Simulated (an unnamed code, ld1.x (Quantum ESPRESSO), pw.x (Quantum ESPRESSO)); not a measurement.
# From atom to crystal: PAW potential for Ru

Ru (Z = 44), PAW, made with ld1.x (Quantum ESPRESSO) 7.5 (PBE, scalar-relativistic). Core [Kr], reference 4d7 5s0.5 5p0 (charge +0.5). Waves: 5s (bound): rcut 2.20, rcutus 3.58 bohr; 5s channel at -0.05 Ry: rcut 2.20, rcutus 3.58 bohr; 5p (bound, empty): rcut 2.75, rcutus 3.30 bohr; 5p channel at 0.8 Ry: rcut 2.75, rcutus 3.30 bohr; 4d (bound): rcut 1.40, rcutus 1.75 bohr; 4d channel at 2.35 Ry: rcut 1.40, rcutus 1.75 bohr. Local part: all-electron potential smoothed inside 2.55 bohr (lloc = -1). Core correction: none. Augmentation charge: PSQ, radius 1.55 bohr.

Crystal test: fcc Ru in pw.x 7.5, no spin, 15³ k-points, Fermi–Dirac smearing 0.01 Ry, cutoffs 70/560 Ry. The reference is all-electron LAPW (unnamed code) with the same functional, mesh and smearing; V0 and B0 come from Birch–Murnaghan fits to the pressures at five volumes. Errors are pseudo minus all-electron; Δ is the rms difference of the E(V) curves that follow from these fits, minima aligned, over ±6 % about the mean V0. Mesh and smearing are coarse, so the numbers serve the comparison and aren't converged zero-temperature values; the lattice is a test structure that the element need not adopt.

All-electron: a0 = 3.812 Å (V0 = 13.85 Å³/atom), B0 = 303.1 GPa.

Q: How far does the potential miss the all-electron equation of state?

A: mean pressure error (GPa): +10.71; a0 (Å): 3.849; a0 error (%): +0.95; B0 error (%): +8.7; Δ (meV/atom): 28.7. The largest radius (3.58 bohr) exceeds half the bond length (2.54 bohr), so the spheres overlap, which is one possible source of error among others. This is a poor potential for the solid. The logarithmic derivative shows an extra or strongly shifted pseudo pole above the reference energy (s near 1.29 Ry).

| V (Å³/atom) | P all-electron (GPa) | P pseudo (GPa) |
| --- | --- | --- |
| 13.123 | 18.67 | 33.90 |
| 13.469 | 9.10 | 21.66 |
| 13.814 | 0.83 | 11.17 |
| 14.159 | -6.32 | 2.17 |
| 14.505 | -12.49 | -5.54 |

Q: At the middle volume, how do free energy and pressure move when the wave cutoff is lowered (ecutrho held at 560 Ry)?

A:

```csv
cutoff (Ry),shift of F (meV/atom),shift of P (GPa)
32,+111.0,-7.68
42,+43.9,-0.26
56,+4.3,-0.55
```

The run at the middle volume (120 k-points, 12 iterations) took about 30 s on one core of a shared host (Neoverse-V1, 32 threads, 247 GiB, load 10).
